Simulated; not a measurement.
A relaxed cell of Ti5WC6 is given with its symmetry left out. The cell was found from a structure generator's guess, not taken from experiment.

Method: DFT PBE, scalar-relativistic, plane waves, PAW. Cutoff 420 eV, Γ-centred mesh, Gaussian smearing, no spin polarisation.

```
Ti W C
1.0
     3.00758    0.00000    0.00000
    -1.50379    2.60464    0.00000
     0.00000    0.00000   16.45088
Ti W C
5 1 6
Direct
  0.00000 0.00000 0.82956
  0.00000 0.00000 0.17044
  0.00000 0.00000 0.33571
  0.00000 0.00000 0.50000
  0.00000 0.00000 0.66429
  0.00000 0.00000 0.00000
  0.66667 0.33333 0.91890
  0.66667 0.33333 0.08110
  0.66667 0.33333 0.24990
  0.66667 0.33333 0.41672
  0.66667 0.33333 0.58328
  0.66667 0.33333 0.75010
```

Formation energies are uncorrected and refer to the elements' standard structures at the same level.

(1) What space group does it have?

(2) What is its formation energy per atom?

(3) Is it a metal?

Answers

(1) P-6m2 (No. 187), with Ti and W ordered on tungsten carbide sites. Conventional cell: a = 3.008 Å, c = 16.451 Å. Ti on a site of symmetry 3m has 6 C at 2.17–2.27 Å, 1 Ti at 2.72 Å and 1 W at 2.80 Å; Ti on a second site of symmetry 3m has 6 C at 2.19–2.24 Å and 2 Ti at 2.70–2.72 Å; W has 6 C at 2.19 Å and 2 Ti at 2.80 Å; around C on its first site lie 3 W at 2.19 Å and 3 Ti at 2.27 Å; 3 more sites not described.

(2) −0.15 eV/atom.

(3) Yes, bands cross the Fermi level on the 12×12×4 mesh.

The last run used a 12×12×4 mesh (in the run's order of axes) for its 12-atom cell and Gaussian smearing of 0.10 eV. Spin–orbit coupling, which can matter for W, is left out. The reference form of C is held partly by dispersion forces, which this level lacks. Symmetry constrained the relaxation, so the result can be a saddle point. Another cell of Ti5WC6 relaxed alike, in P-3m1, lies 0.56 eV/atom lower, so this cell isn't the stable form at this level.

Wall-clock times with 12 atoms in the input, where recorded: PBE single point (2 runs), 14 to 43 s each; PBE cell relaxation (3 runs), 2 to 6.5 min each. They ran on one thread of Intel Xeon at 2.5 GHz (Skylake/Cascade Lake). Launch command: `dft run input.yaml --threads 1 --pin off --max-ram 2560MiB --backend cpu --events-out ev --progress --plain --runs-dir out`. Each time covers all that its run computed. The hosts were shared, and the program was a development build.
